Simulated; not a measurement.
A trial form of TaF3

Theory: DFT PBE, scalar-relativistic, plane waves, PAW. Cutoff 420 eV, Gaussian smearing, Γ-centred meshes. Cell and atoms relax first on a coarse mesh and then on a finer one. In between, the cell is made exact in the group found at 0.06 Å. In metals the finer mesh still leaves noise of several meV/atom or more. The steps can't lower the symmetry of their start. Collinear spin is switched on along the way, since trial moments persisted in a coarse test.

A trial structure of TaF3 was built thus: random cell by space group and Wyckoff sites (P-1, No. 2). Its size is a rough estimate.

```yaml
crystal:
  lattice:
    - [3.10329, 0.00000, 0.00000]
    - [0.80516, 3.71120, 0.00000]
    - [1.08037, 1.40892, 5.53427]
  atoms:
    - { symbol: Ta, position: [0.50000, 0.00000, 0.50000] }
    - { symbol: F, position: [0.00000, 0.50000, 0.50000] }
    - { symbol: F, position: [0.50000, 0.00000, 0.00000] }
    - { symbol: F, position: [0.50000, 0.50000, 0.50000] }
```

The zero of energy is the elements' standard structures at the same level (F₂ as a molecule); no fitted shifts are applied.

Problem. What does it relax into?

Solution. The symmetry goes from P-1 (No. 2) to R-3m (No. 166). The volume per atom grows by 11.5 %, from 15.9 to 17.8 Å³. The shortest distance goes from 1.55 Å (F–F) to 2.08 Å (Ta–F). The energy falls by about 3.1 eV/atom (the start's value is from the coarse mesh). The end is written in a standard setting, so origin, axes and order of atoms can differ from the start's. Conventional cell: a = 6.158 Å, c = 6.494 Å. Ta has 6 F at 2.08 Å; F has 2 Ta at 2.08 Å.

```
Ta F
1.0
     3.07885    1.77757    2.16480
    -3.07885    1.77757    2.16480
     0.00000   -3.55515    2.16480
Ta F
1 3
Cartesian
  0.0000 0.0000 3.2472
  -1.5394 -0.8888 2.1648
  1.5394 -0.8888 2.1648
  0.0000 1.7776 2.1648
```

Problem. How does it come out in energy, and is it a metal?

Solution.

* Energy over the elements: −2.42 eV/atom
* Gap on the 12×12×12 mesh of the 4-atom cell: 0 eV (a metal)
* Net moment per atom: 0.50 μB
* Moment by site: Ta 0.9 μB

A negative formation energy is needed for stability but isn't enough: competing phases decide.

The last run used collinear spin and Gaussian smearing of 0.10 eV. These runs have no spin–orbit coupling, which can matter for Ta. The magnetic state reached may not be the lowest. Symmetry constrained the relaxation, so the result can be a saddle point. In all, the 5 runs took 14 min on 1 thread of Intel(R) Xeon(R) 6975P-C (Granite Rapids) (shared host). Site moments count only spheres around the atoms; the net moment includes the space between them.
